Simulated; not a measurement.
Theory: DFT PBE, scalar-relativistic, plane waves, PAW. All cells share a 420 eV cutoff and Γ-centred k meshes spaced at most about 0.3 Å⁻¹ (about 0.25 or finer for metals, 2π included). No spin polarisation in the final relaxations.

All energies are static (0 K, no zero-point motion).

Compare these two cells of HfGa₂As₂, each relaxed at this level.

A.

```
Hf Ga As
1.0
     4.71944    0.00000    0.00000
    -2.35972    4.08716    0.00000
     0.00000    0.00000    5.59766
Hf Ga As
1 2 2
Direct
  0.66667 0.33333 0.00000
  0.66667 0.33333 0.50000
  0.00000 0.00000 0.00000
  0.33333 0.66667 0.74837
  0.33333 0.66667 0.25163
```

B.

```
Hf Ga As
1.0
    -1.80998    1.80998    7.70490
     1.80998   -1.80998    7.70490
     1.80998    1.80998   -7.70490
Hf Ga As
1 2 2
Cartesian
  0.0000 0.0000 0.0000
  0.0000 1.8100 3.8525
  1.8100 0.0000 3.8525
  0.0000 0.0000 6.3571
  0.0000 0.0000 9.0527
```

Question: Which would you expect to be lower, and how large is the difference?

Answer: B is lower, by 187 meV/atom. A has space group P-6m2 (No. 187), 21.6 Å³/atom and no gap on its mesh; B has space group I4/mmm (No. 139), 20.2 Å³/atom and no gap. Counting As atoms around Ga and Hf (those within 1.25 times the shortest such distance or 1.15 times the sum of covalent radii, 1.27 where that leaves under three; the shortest distance is added where it exceeds 1.18 times the sum of covalent radii), A has Hf 6, Ga 6 from 3.1 Å and B has Hf 8, Ga 4 from 3.1 Å. The denser one is the lower, and pressure would at first widen the difference. In A, Hf has 5 Ga at 2.72–2.80 Å and 6 As at 3.07 Å; Ga on its first site is surrounded by 2 Hf at 2.80 Å and 6 As at 3.06 Å; around As lie 2 As at 2.78–2.82 Å, 6 Ga at 3.06–3.07 Å and 3 Hf at 3.07 Å; 1 more site not described. In B, around Hf lie 8 As at 2.89 Å; Ga has 4 Ga at 2.56 Å and 4 As at 3.09 Å; around As lie 1 As at 2.70 Å, 4 Hf at 2.89 Å and 4 Ga at 3.09 Å. Both come from invented guesses. A third cell relaxed alike, in P-3m1, lies 181 meV/atom below the lower of the two.

These runs have no spin–orbit coupling, which can matter for Hf. Cells relaxed within their symmetry can be saddle points.

Run times: 3 of the runs behind this (PBE cell relaxation; inputs of 5 atoms) took 47 s to 2.8 min of wall time each, on one thread of Intel Xeon 6975P-C (Granite Rapids). Launch command: `dft run input.yaml --threads 1 --pin off --max-ram 2560MiB --backend cpu --events-out ev --progress --plain --runs-dir out`. The hosts were shared, and the program was a development build.
